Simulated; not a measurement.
Trial structure of Ta2C, not yet relaxed:

```
Ta C
1.0
     2.87549    0.00000    0.00000
    -1.43775    2.49025    0.00000
     0.00000    0.00000    6.88844
Ta C
2 1
Direct
  0.33333 0.66667 0.65022
  0.66667 0.33333 0.34978
  0.00000 0.00000 0.00000
```

Level of theory: DFT PBE, scalar-relativistic, plane waves, PAW. Settings: cutoff 420 eV, Γ-centred mesh 6×6×4 on the computed 3-atom cell, Gaussian smearing of 0.10 eV; no spin polarisation.

Energies over the elements count from the elements' standard structures at the same level, with no fitted energy shifts.

Question: What does a single point on this coarse mesh give?

Answer: The pressure is 5.3 GPa (the mean over three directions, positive in compression), the largest force is 5.95 eV/Å, and the energy is +2.11 eV/atom against the elements. The shortest distance is 2.65 Å.

Question: How much does it gain on relaxing, and where does it end?

Answer: Relaxing gains about 2.7 eV/atom (the start's value is from the coarse mesh, so the gain is rough) in 17 ionic steps and ends at −0.62 eV/atom on the finer mesh. The symmetry stays P-3m1 (No. 164). The end has the anti-cadmium iodide type. The volume per atom shrinks by 15.1 %, from 16.4 to 14.0 Å³. The shortest distance goes from 2.65 Å (Ta–Ta) to 2.20 Å (Ta–C). The ratio c/a of the conventional cell changes by a factor of 0.66. Conventional cell: a = 3.122 Å, c = 4.962 Å. Ta is surrounded by 3 C at 2.20 Å and 12 Ta at 3.04–3.12 Å; C has 6 Ta at 2.20 Å.

The last run used an 18×18×10 mesh (in the run's order of axes) for its 3-atom cell and Gaussian smearing of 0.10 eV. These runs have no spin–orbit coupling, which can matter for Ta. The reference form of C is held partly by dispersion forces, which this level lacks. The relaxation can't lower the symmetry of the start. A later test with randomly moved atoms came back to the same energy, though modes that don't fit the test's cell weren't probed.

Wall time of the runs with 3 atoms in the input, where recorded: PBE single point, 1.6 s; PBE cell relaxation (2 runs), 22 to 86 s each. They ran on one thread of Intel Xeon at 2.7 GHz. Launch command: `dft run input.yaml --threads 1 --pin off --max-ram 2560MiB --backend cpu --events-out ev --progress --plain --runs-dir out`. This isn't a like-for-like benchmark. The hosts were shared with other jobs. The program was a development build.
